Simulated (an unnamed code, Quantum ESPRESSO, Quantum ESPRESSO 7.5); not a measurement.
**Nb(110), 5 layers, one monolayer of B on top sites: vacuum level and surface dipole**

Wanted: work functions and the surface dipole of Nb(110), 5 layers, one monolayer of B on top sites at several levels, with their cost.

Main program and level: Quantum ESPRESSO 7.5; plane-wave DFT, PBE, GBRV ultrasoft pseudopotentials (geometry and cross-check by the unnamed code with PAW datasets; geometry under PBE).

## Step 1: Set-up

The cell holds 6 atoms: 5 Nb and 1 B. Cell: a = 2.858 Å, b = 2.858 Å, c = 28.334 Å, α = 90.0°, β = 90.0°, γ = 70.5°. It derives from Nb. Vacuum lies along c.

## Step 2: Relaxation with the unnamed code

A relaxation in the unnamed code fixes the structure of this slab for the runs on it.

The input, input.yaml:

```yaml
crystal:
  lattice:
    - [2.3334523779, -1.65, 0.0]
    - [2.3334523779, 1.65, 0.0]
    - [0.0, 0.0, 28.3338095117]
  atoms:
    - { symbol: Nb, position: [0.0, 0.0, 0.2929362533] }
    - { symbol: Nb, position: [0.5, 0.5, 0.375292012] }
    - { symbol: Nb, position: [0.0, 0.0, 0.4576477706] }
    - { symbol: Nb, position: [0.5, 0.5, 0.5400035293] }
    - { symbol: Nb, position: [0.0, 0.0, 0.6223592879] }
    - { symbol: B, position: [0.0, 0.0, 0.7098872287] }
kpoints:
  mp_grid: { grid: [10, 10, 1] }
hamiltonian:
  xc: pbe
scf:
  occupations: { method: fermi_dirac, width: 0.1 }
  convergence: { dr2_threshold: 1.0e-08 }
efield:
  axis: 3
  dipole_correction: true
  ramp_position: 0.97
  ramp_width: 0.04
relax:
  f_tol: 0.01
  constraints: [{ sites: [0, 1, 2] }]
output:
  write_potential: true
  write_density: true
  volumetric_format: npy
```

The run is started by

```console
> dft run input.yaml --threads 4 --pin off --max-ram 8192MiB --backend cpu --events-out ev --progress --plain --runs-dir out
```

Numbers of over 12 decimals in the logs are rounded to 6 here.

Log:

```text
Engine: dft, aarch64-unknown-linux-gnu
Pseudopotentials: kind: paw
Pseudopotential: Nb, paw, valence charge 13, recommended cutoff 420 eV (normal), Nb.paw
Pseudopotential: B, paw, valence charge 3, recommended cutoff 420 eV (normal), B.paw
Functional definition: PBE
  parameter kappa = 0.804
  parameter beta = 0.066725
  exchange = pbe_x(kappa = kappa, mu = beta*pi^2/3)
  correlation = pbe_c(beta = beta)
Crystal: 6 atoms, lattice volume = 218.181 Å³
Basis set: ecut = 420 eV, 4293 PW (Γ), exchange–correlation on 40×40×384 points (8 copies of the dense FFT grid, shifted against one another)
Bands: 41, of which v1, the nominal top of the filled ones, is band 34 counted from 1 (33 counted from 0)
Symmetry: 4 space group operations
Space group: Cmm2 (ITA 35), of the structure as read, at distance tolerance 6.0e-5 Å
k-points: 31 of 100
Non-local potential: Nb, projectors of the file, l = 0: 3, l = 1: 2, l = 2: 2, l = 3: 1
Non-local potential: B, projectors of the file, l = 0: 2, l = 1: 2, l = 2: 1
PAW form: soft (Blöchl's): semilocal exchange-correlation on the pseudo side does not see the compensation charge
PAW one-centre angular grid: Nb, 590 points (default); XC on 64 Gauss nodes
PAW one-centre angular grid: B, 110 points (default); XC on 64 Gauss nodes
Initial density: superposition of atomic densities (neutral atoms: chi_scale 0, normalization atom), corrected by the library's trained network
Initial wavefunctions: pseudopotential atomic-orbital guess
Functional: x = pbe(κ = 0.804, μ = 0.219515), c = pbe(β = 0.066725)
SCF iter   1: F=—  HF=-22912.411173 eV  |F-HF|=—  |Δ(HF+E_count)|=         —  Δρ=1.32e-2  dr2=1.51e1  ethr=1.77e-3  p=-0.023 e·Å  D=-1.94e-2 V/Å  ΔV_dip=0.55 eV  dr2_dipole=6.56e0  V_vac-E_F(+/−)=5.64/5.09 eV  ⟨swp⟩=8.3  Hψ=6019  notcnv=0
efield: sawtooth ramp at fractional position 0.9700 (set: `efield.ramp_position`, or a place that a band, a saddle search or an elastic batch's reference lends), width 0.0400; the density the first Hamiltonian is built on has a dipole p = -0.023 e·Å; the dipole correction subtracts the counter field D = -1.94e-2 V/Å, which shifts the + side's vacuum level by +0.55 eV against the − side's; the planar-averaged density in the ramp window peaks in size at 1.3e-5 e/Å³
preconditioner: auto → LDOS  [metal: Δε(μ)=0.021 eV  Ē_g=3.375 eV  σ=0.100 eV  W_gap=0.05  n_scr=20 (ndim 8)  ℏωp=13.3 eV  f_vac=0.454  D(μ)=7.23/eV (n_scr^D=50)  β→1.0]
SCF iter   2: F=—  HF=-22912.228170 eV  |F-HF|=—  |Δ(HF+E_count)|=   1.83e-1  Δρ=2.78e-3  dr2=7.68e-2  ethr=1.77e-3  p=-0.044 e·Å  D=-3.68e-2 V/Å  ΔV_dip=1.04 eV  dr2_dipole=2.61e-2  V_vac-E_F(+/−)=5.59/4.55 eV  ⟨swp⟩=2.2  Hψ=1608  notcnv=0
SCF iter   3: F=—  HF=-22912.228190 eV  |F-HF|=—  |Δ(HF+E_count)|=   1.99e-5  Δρ=1.42e-3  dr2=1.07e-2  ethr=1.13e-4  p=-0.041 e·Å  D=-3.42e-2 V/Å  ΔV_dip=0.97 eV  dr2_dipole=4.83e-4  V_vac-E_F(+/−)=5.52/4.55 eV  ⟨swp⟩=2.0  Hψ=1702  notcnv=0
SCF iter   4: F=—  HF=-22912.226943 eV  |F-HF|=—  |Δ(HF+E_count)|=   1.25e-3  Δρ=2.56e-4  dr2=3.87e-4  ethr=1.57e-5  p=-0.043 e·Å  D=-3.56e-2 V/Å  ΔV_dip=1.01 eV  dr2_dipole=3.01e-5  V_vac-E_F(+/−)=5.54/4.54 eV  ⟨swp⟩=2.0  Hψ=1734  notcnv=0
SCF iter   5: F=—  HF=-22912.226944 eV  |F-HF|=—  |Δ(HF+E_count)|=   1.45e-6  Δρ=7.43e-5  dr2=2.08e-5  ethr=5.70e-7  p=-0.043 e·Å  D=-3.54e-2 V/Å  ΔV_dip=1.00 eV  dr2_dipole=1.38e-6  V_vac-E_F(+/−)=5.54/4.53 eV  ⟨swp⟩=2.8  Hψ=1931  notcnv=0
SCF iter   6: F=—  HF=-22912.226953 eV  |F-HF|=—  |Δ(HF+E_count)|=   8.48e-6  Δρ=2.22e-5  dr2=1.66e-6  ethr=3.06e-8  p=-0.043 e·Å  D=-3.54e-2 V/Å  ΔV_dip=1.00 eV  dr2_dipole=2.79e-9  V_vac-E_F(+/−)=5.53/4.53 eV  ⟨swp⟩=2.8  Hψ=2473  notcnv=0
SCF iter   7: F=—  HF=-22912.226938 eV  |F-HF|=—  |Δ(HF+E_count)|=   1.46e-5  Δρ=7.62e-6  dr2=1.45e-7  ethr=2.44e-9  p=-0.043 e·Å  D=-3.54e-2 V/Å  ΔV_dip=1.00 eV  dr2_dipole=1.75e-11  V_vac-E_F(+/−)=5.53/4.53 eV  ⟨swp⟩=2.4  Hψ=2054  notcnv=0
SCF iter   8: F=—  HF=-22912.226938 eV  |F-HF|=—  |Δ(HF+E_count)|=   1.28e-7  Δρ=1.64e-6  dr2=1.46e-8  ethr=2.13e-10  p=-0.043 e·Å  D=-3.53e-2 V/Å  ΔV_dip=1.00 eV  dr2_dipole=2.18e-9  V_vac-E_F(+/−)=5.53/4.53 eV  ⟨swp⟩=2.6  Hψ=2377  notcnv=0
SCF iter   9: F=-22912.226939 eV  HF=-22912.226939 eV  |F-HF|=3.08e-9  |Δ(HF+E_count)|=   1.53e-8  Δρ=5.85e-7  dr2=1.28e-9  ethr=1.47e-11  p=-0.043 e·Å  D=-3.53e-2 V/Å  ΔV_dip=1.00 eV  dr2_dipole=5.64e-12  V_vac-E_F(+/−)=5.53/4.53 eV  ⟨swp⟩=10.0  Hψ=8977  notcnv=0
SCF 1 converged in 9 iterations: F = -22912.226939 eV  dr2 = 1.28e-9
  greatest PAW one-centre occupation: 0.998 electrons in one spin orbital (limit 2), on the Nb atom at site 1 (counted from 0), in its partial waves of l = 0
relax step   1: F+E_penalty+E_count = -22912.22693851 eV  Δ(F+E_penalty+E_count) = +0.000e0 eV  max|allowed force component| = 1.106e0 eV/Å  Δτ_max = 0.0000 Å  (9 SCF iters, accepted)
Initial density: handed on by an earlier stage of this run
Initial wavefunctions: those handed on with the density
SCF iter   1: F=—  HF=-22912.616792 eV  |F-HF|=—  |Δ(HF+E_count)|=         —  Δρ=1.44e-2  dr2=9.27e0  ethr=3.10e-3  p=-0.043 e·Å  D=-3.53e-2 V/Å  ΔV_dip=1.00 eV  dr2_dipole=3.50e0  V_vac-E_F(+/−)=5.57/4.56 eV  ⟨swp⟩=4.6  Hψ=2983  notcnv=0
efield: sawtooth ramp at fractional position 0.9700 (set: `efield.ramp_position`, or a place that a band, a saddle search or an elastic batch's reference lends), width 0.0400; the density the first Hamiltonian is built on has a dipole p = -0.043 e·Å; the dipole correction subtracts the counter field D = -3.53e-2 V/Å, which shifts the + side's vacuum level by +1.00 eV against the − side's; the planar-averaged density in the ramp window peaks in size at 1.2e-6 e/Å³
preconditioner: auto → LDOS  [metal: Δε(μ)=0.012 eV  Ē_g=3.350 eV  σ=0.100 eV  W_gap=0.03  n_scr=20 (ndim 8)  ℏωp=13.3 eV  f_vac=0.463  D(μ)=7.68/eV (n_scr^D=58)  β→1.0]
SCF iter   2: F=—  HF=-22912.461968 eV  |F-HF|=—  |Δ(HF+E_count)|=   1.55e-1  Δρ=7.00e-3  dr2=4.41e-1  ethr=3.10e-3  p=-0.043 e·Å  D=-3.58e-2 V/Å  ΔV_dip=1.01 eV  dr2_dipole=8.91e-2  V_vac-E_F(+/−)=5.54/4.53 eV  ⟨swp⟩=2.3  Hψ=1896  notcnv=0
SCF iter   3: F=—  HF=-22912.431684 eV  |F-HF|=—  |Δ(HF+E_count)|=   3.03e-2  Δρ=2.93e-3  dr2=1.46e-1  ethr=6.49e-4  p=-0.044 e·Å  D=-3.62e-2 V/Å  ΔV_dip=1.03 eV  dr2_dipole=4.22e-2  V_vac-E_F(+/−)=5.57/4.54 eV  ⟨swp⟩=2.2  Hψ=2170  notcnv=0
SCF iter   4: F=—  HF=-22912.422168 eV  |F-HF|=—  |Δ(HF+E_count)|=   9.52e-3  Δρ=6.36e-4  dr2=1.26e-2  ethr=2.14e-4  p=-0.041 e·Å  D=-3.43e-2 V/Å  ΔV_dip=0.97 eV  dr2_dipole=4.30e-3  V_vac-E_F(+/−)=5.51/4.54 eV  ⟨swp⟩=2.0  Hψ=1574  notcnv=0
[...]
SCF iter   4: F=—  HF=-22912.430530 eV  |F-HF|=—  |Δ(HF+E_count)|=   2.25e-3  Δρ=3.23e-4  dr2=1.75e-3  ethr=3.62e-5  p=-0.036 e·Å  D=-3.02e-2 V/Å  ΔV_dip=0.86 eV  dr2_dipole=3.32e-4  V_vac-E_F(+/−)=5.40/4.54 eV  ⟨swp⟩=2.1  Hψ=1728  notcnv=0
SCF iter   5: F=—  HF=-22912.430544 eV  |F-HF|=—  |Δ(HF+E_count)|=   1.44e-5  Δρ=1.75e-4  dr2=1.46e-4  ethr=2.58e-6  p=-0.037 e·Å  D=-3.08e-2 V/Å  ΔV_dip=0.87 eV  dr2_dipole=1.56e-7  V_vac-E_F(+/−)=5.41/4.54 eV  ⟨swp⟩=2.1  Hψ=1767  notcnv=0
SCF iter   6: F=—  HF=-22912.430519 eV  |F-HF|=—  |Δ(HF+E_count)|=   2.56e-5  Δρ=4.17e-5  dr2=7.56e-6  ethr=2.15e-7  p=-0.037 e·Å  D=-3.09e-2 V/Å  ΔV_dip=0.87 eV  dr2_dipole=9.85e-7  V_vac-E_F(+/−)=5.41/4.54 eV  ⟨swp⟩=2.5  Hψ=2157  notcnv=0
SCF iter   7: F=—  HF=-22912.430549 eV  |F-HF|=—  |Δ(HF+E_count)|=   3.04e-5  Δρ=1.47e-5  dr2=6.88e-7  ethr=1.11e-8  p=-0.037 e·Å  D=-3.09e-2 V/Å  ΔV_dip=0.88 eV  dr2_dipole=2.56e-10  V_vac-E_F(+/−)=5.41/4.54 eV  ⟨swp⟩=3.0  Hψ=2484  notcnv=0
SCF iter   8: F=—  HF=-22912.430549 eV  |F-HF|=—  |Δ(HF+E_count)|=   3.02e-7  Δρ=4.51e-6  dr2=1.16e-7  ethr=1.01e-9  p=-0.037 e·Å  D=-3.10e-2 V/Å  ΔV_dip=0.88 eV  dr2_dipole=1.10e-10  V_vac-E_F(+/−)=5.42/4.54 eV  ⟨swp⟩=2.2  Hψ=1839  notcnv=0
SCF iter   9: F=-22912.430549 eV  HF=-22912.430549 eV  |F-HF|=1.33e-8  |Δ(HF+E_count)|=   2.98e-8  Δρ=1.47e-6  dr2=9.30e-9  ethr=1.47e-11  p=-0.037 e·Å  D=-3.10e-2 V/Å  ΔV_dip=0.88 eV  dr2_dipole=2.66e-10  V_vac-E_F(+/−)=5.42/4.54 eV  ⟨swp⟩=8.6  Hψ=9802  notcnv=0
SCF 3 converged in 9 iterations: F = -22912.430549 eV  dr2 = 9.30e-9
relax step   3: F+E_penalty+E_count = -22912.43054934 eV  Δ(F+E_penalty+E_count) = -8.884e-3 eV  max|allowed force component| = 2.459e-1 eV/Å  Δτ_max = 0.1914 Å  (9 SCF iters, accepted)
[...]
relax step   4: F+E_penalty+E_count = -22912.43867882 eV  Δ(F+E_penalty+E_count) = -8.129e-3 eV  max|allowed force component| = 8.509e-3 eV/Å  Δτ_max = 0.0636 Å  (9 SCF iters, accepted)
SCF iter   1: F=—  HF=-22912.438909 eV  |F-HF|=—  |Δ(HF+E_count)|=         —  Δρ=6.21e-4  dr2=6.34e-3  ethr=8.99e-5  p=-0.038 e·Å  D=-3.17e-2 V/Å  ΔV_dip=0.90 eV  dr2_dipole=2.62e-4  V_vac-E_F(+/−)=5.43/4.53 eV  ⟨swp⟩=2.1  Hψ=1918  notcnv=0
efield: sawtooth ramp at fractional position 0.9700 (set: `efield.ramp_position`, or a place that a band, a saddle search or an elastic batch's reference lends), width 0.0400; the density the first Hamiltonian is built on has a dipole p = -0.038 e·Å; the dipole correction subtracts the counter field D = -3.17e-2 V/Å, which shifts the + side's vacuum level by +0.90 eV against the − side's; the planar-averaged density in the ramp window peaks in size at 3.6e-7 e/Å³
preconditioner: auto → LDOS  [metal: Δε(μ)=0.021 eV  Ē_g=3.386 eV  σ=0.100 eV  W_gap=0.05  n_scr=20 (ndim 8)  ℏωp=13.3 eV  f_vac=0.467  D(μ)=7.45/eV (n_scr^D=50)  β→1.0]
SCF iter   2: F=—  HF=-22912.438751 eV  |F-HF|=—  |Δ(HF+E_count)|=   1.57e-4  Δρ=1.81e-4  dr2=1.96e-4  ethr=9.33e-6  p=-0.038 e·Å  D=-3.19e-2 V/Å  ΔV_dip=0.90 eV  dr2_dipole=5.43e-7  V_vac-E_F(+/−)=5.44/4.54 eV  ⟨swp⟩=1.1  Hψ=1521  notcnv=0
SCF iter   3: F=—  HF=-22912.438746 eV  |F-HF|=—  |Δ(HF+E_count)|=   5.23e-6  Δρ=1.23e-4  dr2=6.22e-5  ethr=2.88e-7  p=-0.038 e·Å  D=-3.17e-2 V/Å  ΔV_dip=0.90 eV  dr2_dipole=2.73e-7  V_vac-E_F(+/−)=5.43/4.54 eV  ⟨swp⟩=2.9  Hψ=2319  notcnv=0
SCF iter   4: F=—  HF=-22912.438768 eV  |F-HF|=—  |Δ(HF+E_count)|=   2.15e-5  Δρ=1.95e-5  dr2=3.79e-6  ethr=9.14e-8  p=-0.038 e·Å  D=-3.18e-2 V/Å  ΔV_dip=0.90 eV  dr2_dipole=5.93e-8  V_vac-E_F(+/−)=5.44/4.54 eV  ⟨swp⟩=2.0  Hψ=2044  notcnv=0
SCF iter   5: F=—  HF=-22912.438752 eV  |F-HF|=—  |Δ(HF+E_count)|=   1.60e-5  Δρ=5.94e-6  dr2=1.83e-7  ethr=5.58e-9  p=-0.038 e·Å  D=-3.17e-2 V/Å  ΔV_dip=0.90 eV  dr2_dipole=1.19e-10  V_vac-E_F(+/−)=5.44/4.54 eV  ⟨swp⟩=2.2  Hψ=1812  notcnv=0
SCF iter   6: F=-22912.438752 eV  HF=-22912.438752 eV  |F-HF|=7.87e-9  |Δ(HF+E_count)|=   6.37e-8  Δρ=1.86e-6  dr2=9.67e-9  ethr=1.47e-11  p=-0.038 e·Å  D=-3.17e-2 V/Å  ΔV_dip=0.90 eV  dr2_dipole=2.79e-10  V_vac-E_F(+/−)=5.43/4.54 eV  ⟨swp⟩=8.4  Hψ=10641  notcnv=0
SCF 5 converged in 6 iterations: F = -22912.438752 eV  dr2 = 9.67e-9
relax step   5: F+E_penalty+E_count = -22912.43875177 eV  Δ(F+E_penalty+E_count) = -7.294e-5 eV  max|allowed force component| = 1.063e-3 eV/Å  Δτ_max = 0.0091 Å  (6 SCF iters, accepted)
NSCF: frozen V_eff on 31 k-points
the band table was solved once a step of the walk had ended and its energy, with any forces and stress, was formed, with the checks that follow a solve (6096 applications of the Hamiltonian). They found nothing against the state; the energy, forces and stress were not computed again (output.eigenvalues in the input reference)
WARN: The input density's exchange-correlation potential varies sharply where the density is thin. Do not read a vacuum level from v_tot or v_xc, or from such a field of the output density. On a cell that repeats whose density bears no net charge and no dipole along the vacuum's axis use v_es (v_loc + v_h of the components); under efield.dipole_correction with no amplitude use v_es + v_field, which holds any external [...]
SCF converged after 6 iterations
Free energy (F): -22912.438752 eV
Harris-Foulkes:  -22912.438752 eV  (|F-HF|=7.87e-9)
Internal energy: -22912.196299 eV  (E = F + TS)
E sigma→0 (E₀):  -22912.317525 eV
Entropy (-TS):   -0.242453 eV (-40.409 meV/atom)
Fermi energy:    5.051330 eV
Dipole field:    D = -0.031713 V/Å  (p = -0.038237 e·Å, saw-weighted, corrected)
Work function:   Φ+ = 5.4344 eV   Φ− = 4.5359 eV
Levels:          The Fermi level and band energies are counted from a zero that moves with the ramp; work functions are not
--- Per-component energies (eV) ---
  E_band       = -1165.674850
  E_kinetic    = 2006.681826
  E_local      = -86136.838667  (includes V_loc(G=0)·N_el)
  E_nonlocal   = 616.528947
  E_hartree    = 41992.532937
  E_xc         = -903.617603
  E_vxc        = -1094.596932  (∫ρ·V_xc dr)
  E_paw        = -15445.716741  (= ΣΔE_a)
  E_vpaw       = -541.188083  (= ΣTr[D̂ρ^β])
  E_aug_tail   = 0.000034  (compensation charges beyond the density's cutoff)
  E_efield     = 0.000606  (sawtooth field / dipole correction)
  E_vefield    = -1.314164  (∫n·V_field dr)
  E_ewald      = 34958.232363
  E_smearing   = -0.242453  (= −TS)
  E_closure    = 0.000000  (closes the sum)
  Σ components = -22912.438752   (vs F -22912.438752, Δ=0.00e0)
--- Forces (eV/Å), atoms counted from 1 ---
  atom   1  Nb    -0.00000000     0.00000000     0.30907509
  atom   2  Nb     0.00000000    -0.00000000    -0.39773740
  atom   3  Nb    -0.00000000     0.00000000     0.08985750
  atom   4  Nb     0.00000000    -0.00000000    -0.00106327
  atom   5  Nb    -0.00000000    -0.00000000     0.00033403
  atom   6  B     -0.00000000    -0.00000000    -0.00040625
  max |Σ_I F_I| component: 5.97e-5 eV/Å
--- Band table (eV; the first three rows and the last of 31) ---
  k-point 0: bands = [... 30 lower, 4.6378, 4.7568, 5.1476, 5.1677, 5.2317, 5.6140, 5.9654, 6.3018, ... 3 higher]
  k-point 1: bands = [... 30 lower, 4.5333, 4.7786, 4.8594, 5.0286, 5.3270, 5.5554, 5.6499, 6.1847, ... 3 higher]
  k-point 2: bands = [... 30 lower, 4.3586, 4.4089, 4.6348, 4.8203, 4.8789, 5.1364, 5.4022, 6.1665, ... 3 higher]
  k-point 30: bands = [... 30 lower, 4.0013, 4.3430, 5.4563, 5.6698, 6.1602, 6.8523, 7.0030, 7.3069, ... 3 higher]
--- Relaxed structure (5 steps of the walk, 5 accepted, 0 SCFs on fresh bases) ---
  F+E_penalty+E_count = -22912.43875177 eV   max|allowed force component| = 1.063e-3 eV/Å
  atoms:
    - { symbol: Nb, position: [0.0, 0.0, 0.2929362533] }
    - { symbol: Nb, position: [0.5, 0.5, 0.375292012] }
    - { symbol: Nb, position: [0.0, 0.0, 0.4576477706] }
    - { symbol: Nb, position: [0.5, 0.5, 0.541537] }
    - { symbol: Nb, position: [0, 0, 0.621759] }
    - { symbol: B, position: [0, 0, 0.698951] }
```

It took 26 s on 4 threads of Arm Neoverse V2, shared host; peak memory 0.58 GiB; 1.7 min of CPU time.

Relaxation path:

```tsv
step	energy less that of the first step (eV)	largest force component (eV/Å)
1	0.0000	1.1057
2	-0.1947	0.3631
3	-0.2036	0.2459
4	-0.2117	0.0085
5	-0.2118	0.0011
```

The atoms that moved most (Å):

```tsv
atom	dx	dy	dz	length
B6	0.000	0.000	-0.310	0.310
Nb4	0.000	0.000	0.043	0.043
Nb5	0.000	0.000	-0.017	0.017
```

Final coordinates:

```xyz
6
Lattice="2.3335 -1.6500 0.0000 2.3335 1.6500 0.0000 0.0000 0.0000 28.3338" Properties=species:S:1:pos:R:3
Nb    0.0000    0.0000    8.3000
Nb    2.3335    0.0000   10.6335
Nb    0.0000    0.0000   12.9669
Nb    2.3335    0.0000   15.3438
Nb    0.0000    0.0000   17.6168
B     0.0000    0.0000   19.8040
```

The relaxation lowers the energy by 35 meV an atom. Held were the atoms numbered 1, 2 and 3; the forces quoted are those on the free ones.

Numbers from this step:

```
free energy                     : -22912.4388 eV
energy at zero smearing         : -22912.3175 eV
smearing term TS                : 0.2425 eV
Fermi energy                    : 5.051 eV
symmetry operations             : 4
work function of the upper face : 5.434 eV
work function of the lower face : 4.536 eV
dipole along the normal         : -0.03824 e·Å
```

(Continued in part 2 of 5.)

[Logs are printed without paths, hosts, clocks, repeated set-up lines and the standing remarks that a program may print on its own settings, such as how far it seeks lower states.]

[Hosts, paths, dates, database ids (printed as entryN), source tags and the programs' standing remarks are cut or masked in the printed files.]

[Maps of the electrostatic potential energy from the unnamed code leave out the sawtooth potential of an applied field or a dipole correction, so their vacuum need not be flat; planar profiles and work functions include it.]
